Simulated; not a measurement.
The calculation used DFT PBE, scalar-relativistic, plane waves, PAW. All cells share a 420 eV cutoff and Γ-centred k meshes spaced about 0.3 Å⁻¹ or finer (0.25 for metals, 2π included). No spin polarisation.

Temperature and zero-point effects are left out.

Two forms of HfPd2N4 were relaxed alike.

A.

```cif
data_structure
_symmetry_space_group_name_H-M 'C2/m'
_symmetry_Int_Tables_number 12
_cell_length_a 11.4373
_cell_length_b 3.1254
_cell_length_c 5.3049
_cell_angle_alpha 90.000
_cell_angle_beta 116.711
_cell_angle_gamma 90.000
_cell_volume 169.39
loop_
_atom_site_label
_atom_site_type_symbol
_atom_site_symmetry_multiplicity
_atom_site_Wyckoff_symbol
_atom_site_fract_x
_atom_site_fract_y
_atom_site_fract_z
_atom_site_occupancy
Hf1 Hf 2 a 0.00000 0.00000 0.00000 1
Pd1 Pd 4 i 0.26700 0.00000 0.27315 1
N1 N 4 i 0.13420 0.50000 0.99504 1
N2 N 4 i 0.14158 0.00000 0.45812 1
```

B.

```cif
data_structure
_symmetry_space_group_name_H-M 'Imma'
_symmetry_Int_Tables_number 74
_cell_length_a 6.1705
_cell_length_b 6.5421
_cell_length_c 8.4366
_cell_angle_alpha 90.000
_cell_angle_beta 90.000
_cell_angle_gamma 90.000
_cell_volume 340.57
loop_
_atom_site_label
_atom_site_type_symbol
_atom_site_symmetry_multiplicity
_atom_site_Wyckoff_symbol
_atom_site_fract_x
_atom_site_fract_y
_atom_site_fract_z
_atom_site_occupancy
Hf1 Hf 4 b 0.50000 0.00000 0.00000 1
Pd1 Pd 4 e 0.50000 0.25000 0.35851 1
Pd2 Pd 4 d 0.25000 0.25000 0.75000 1
N1 N 8 h 0.50000 0.97178 0.25894 1
N2 N 8 i 0.23053 0.25000 0.49955 1
```

Problem. Which is lower in energy, and by how much?

Solution. A is lower, by 27 meV/atom. A has space group C2/m (No. 12), 12.1 Å³/atom and a gap of 0.32 eV on its mesh; B has space group Imma (No. 74), 12.2 Å³/atom and no gap. Counting N atoms around Hf and Pd (those within 1.25 times the shortest such distance or 1.15 times the sum of covalent radii, 1.27 where that leaves under three; a slash parts the counts of unlike sites), A has Hf 6, Pd 6 and B has Hf 6, Pd 4/6. Even the lower one lies +0.31 eV/atom against the reference forms of the elements (uncorrected), so neither is stable at this level. Both come from trial cells of a structure search, whose lowest cell (I-42d, 11.7 Å³/atom) lies 130 meV/atom below the lower of the two.

The k mesh leaves some 4 meV/atom of noise in the energy of each metallic cell. These runs have no spin–orbit coupling, which can matter for Hf. Kohn–Sham gaps at this level usually fall short of measured ones. Trial moments fell under 0.15 μB along the way in Imma; another start might hold them. Small gaps are read on the mesh alone, and bands can cross between its points. Cells relaxed within their symmetry can be saddle points. Some candidate types were left out of the draw beforehand, so a known form may be missing.

Wall times, where recorded: PBE single point (2 runs, 14 atoms), 44 to 46 s each; PBE cell relaxation (3 runs, 7 to 14 atoms), 3.3 to 6.3 min each. They ran on one thread of Intel Xeon 6975P-C (Granite Rapids). Launch command: `dft run input.yaml --threads 1 --pin off --max-ram 2560MiB --backend cpu --events-out ev --progress --plain --runs-dir out`. Each time covers all that its run computed. The hosts were shared, and the program was a development build.
